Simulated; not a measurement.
Method: DFT PBE, scalar-relativistic, plane waves, PAW. Settings: cutoff 420 eV, Γ-centred meshes spaced at most about 0.3 Å⁻¹, and about 0.25 Å⁻¹ or finer for metals (2π included), Gaussian smearing. No spin polarisation.

All energies are static (0 K, no zero-point motion).

Two relaxed structures of BeCd3S2:

A.

```
Be Cd S
1.0
     4.11413    0.00000    0.00000
     0.00000    4.11413    0.00000
     0.00000    0.00000    9.44164
Be Cd S
1 3 2
Direct
  0.00000 0.00000 0.50000
  0.50000 0.50000 0.00000
  0.00000 0.00000 0.00000
  0.50000 0.50000 0.50000
  0.00000 0.50000 0.35659
  0.50000 0.00000 0.64341
```

B.

```
Be Cd S
1.0
     2.48379   -4.39267    0.00000
     2.48379    4.39267    0.00000
     0.00000    0.00000    6.31694
Be Cd S
1 3 2
Direct
  0.00000 0.00000 0.00000
  0.50000 0.50000 0.50000
  0.66834 0.33166 0.00000
  0.33166 0.66834 0.00000
  0.50000 0.00000 0.50000
  0.00000 0.50000 0.50000
```

Question: Which is lower in energy, and by how much?

Answer: A is lower, by 0.47 eV/atom. A has space group P-4m2 (No. 115), 26.6 Å³/atom and no gap on its mesh; B has space group Cmmm (No. 65), 23.0 Å³/atom and no gap. Counting S atoms around Be and Cd (those within 1.25 times the shortest such distance or 1.15 times the sum of covalent radii, 1.27 where that leaves under three; the shortest distance is added where it exceeds 1.18 times the sum of covalent radii; a slash parts the counts of unlike sites), A has Be 4 from 2.5 Å, Cd 4/4 from 3.9 Å and B has Be 8 from 4.0 Å, Cd 4/4 from 3.5 Å. In A, Be is surrounded by 4 S at 2.46 Å and 4 Cd at 2.91 Å; Cd on its first site is surrounded by 4 Cd at 2.91 Å; around S lie 2 Be at 2.46 Å and 2 Cd at 2.46 Å; 2 more sites not described. In B, Be is surrounded by 6 Cd at 2.89–2.91 Å; Cd on a site of symmetry mmm is surrounded by 4 S at 2.52 Å, 4 Cd at 3.49 Å and 4 Be at 4.02 Å; S has 2 S at 2.48 Å, 2 Cd at 2.52 Å and 4 Cd at 3.47 Å; 1 more site not described. Both come from invented guesses.

No dispersion correction is applied, so the spacing and binding between layers, chains or molecules are poorly described (P-4m2), and this can change margins and order among such cells. Cells relaxed within their symmetry can be saddle points.
